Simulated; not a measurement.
What DFT gives for BeBr2

```
Br Be
1.0
     0.00000    0.00000    5.54728
     5.60883    0.00000    0.00000
     2.80442    5.20396   -2.77364
Br Be
4 2
Direct
  0.11171 0.09529 0.22342
  0.88829 0.90471 0.77658
  0.38829 0.31871 0.77658
  0.61171 0.68129 0.22342
  0.25000 0.00000 0.00000
  0.75000 0.00000 0.00000
```

Level: PBEsol, no spin polarisation; 420 eV; 5×5×5 Γ-centred mesh; fermi-dirac occupations (width 0.1 eV); the program, fixed geometry.

(1) What does the stress say?

(2) Give the Bader charges.

(3) Metal or insulator? Give the gap.

(4) Where is the largest force?

(5) Is it stable against the elements?

Origin: a known structure type with other elements, at an estimated volume, so it need not be a known compound.

Results:

(1) The pressure is 1.8 GPa (compression positive), so with the atoms held at these fractions the cell would first expand.

(2) Bader charges in e: Be +1.64, Br -0.82. In the mean Be gives up most and Br takes most.

(3) The gap is 5.28 eV, indirect (the least direct gap found is 5.50 eV).

(4) The largest is on Br3 (and as large on other atoms): 0.53 eV/Å, components (0.37, -0.37, 0.00). It makes 140° with the line to a nearest neighbour, Be5 at 2.15 Å, pointing away from it.

(5) -1.00 eV an atom against the elements' usual phases (free molecules for gases, crystals otherwise, with no correction for O₂ or N₂), so it is bound against them; other compounds may still compete. Relaxing would lower it.

The run behind this (6 atoms in its input) needed 69 s of wall time on one thread (processor not recorded). The program was a development build.
